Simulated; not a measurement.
**Na3Sb: the cell at several levels of theory**

An exercise on one series of results from a longer session: the logs are not shown, and one member is left open.

Code: an electronic-structure code. PAW datasets, plane waves, zero pressure. Computed, not measured; no magnetism was allowed, and the structure may never have been made.

## The system as given

The symmetry is Fm-3m (No. 225, cubic); conventional cell a = 7.151 Å, 22.86 Å³ an atom. Na has 4 Na at 3.10 Å and 4 Sb at 3.10 Å; Na has 8 Na at 3.10 Å; Sb has 8 Na at 3.10 Å.

Structure file:

```
Na Sb
1.0
     0.00000    3.57571    3.57571
     3.57571    0.00000    3.57571
     3.57571    3.57571    0.00000
Na Sb
3 1
Cartesian
  1.7879 1.7879 1.7879
  5.3636 5.3636 5.3636
  3.5757 3.5757 3.5757
  0.0000 0.0000 0.0000
```

Set-up of the first run:

Contents of input.yaml:

```yaml
crystal:
  lattice:
    - [0.0, 3.5757149692, 3.5757149692]
    - [3.5757149692, 0.0, 3.5757149692]
    - [3.5757149692, 3.5757149692, 0.0]
  atoms:
    - { symbol: Na, position: [0.25, 0.25, 0.25] }
    - { symbol: Na, position: [0.75, 0.75, 0.75] }
    - { symbol: Na, position: [0.5, 0.5, 0.5] }
    - { symbol: Sb, position: [0.0, 0.0, 0.0] }
kpoints:
  mp_grid: { grid: [6, 6, 6] }
hamiltonian:
  xc: pbe
scf:
  occupations: { method: fermi_dirac, width: 0.02 }
relax:
  f_tol: 0.005
  cell: {}
```

Run with:

```console
$ dft run input.yaml --threads 2 --pin off --max-ram 2211MiB --backend cpu --events-out ev --progress --plain --runs-dir out
```

Among the steps run: PBE: cell and atoms; Relaxation with r2SCAN; Relaxing with PBEsol; Relaxing with LDA; HSE06: cell and atoms.

One table of the session follows, with a row left open; its other results are not shown here.

It belongs to the step «The cells side by side». 

```
 level  a (Å)  volume (Å³/atom)
   PBE  7.531            26.693
r2SCAN  7.462            25.965
PBEsol      ?                 ?
   LDA  7.304            24.353
 HSE06  7.475            26.104
```

Q: Estimate the row for PBEsol from the others.

**Answer.** a (Å): 7.448; volume (Å³/atom): 25.819. In the column «a (Å)» it lies between LDA (7.304) and r2SCAN (7.462).

What this shows: The first relaxation changed the volume by +16.8 % from the start. The volume runs from LDA (least) to PBE (most), a spread of 9.6 %, or 3.1 % in length if all axes shared it alike. The meshes differ: PBE 6×6×6, r2SCAN 6×6×6, PBEsol 6×6×6, LDA 6×6×6, HSE06 4×4×4.

Wall times with 4 atoms in the input: PBEsol relaxation, 4.4 s; LDA relaxation, 5.5 s; PBE relaxation, 5.6 s; r2SCAN relaxation, 15 s; HSE06 relaxation, 77 s. They ran on 2 threads of Arm Neoverse V1. The times give a sense of scale, and aren't a controlled comparison. The hosts were shared with other jobs. The program was a development build.
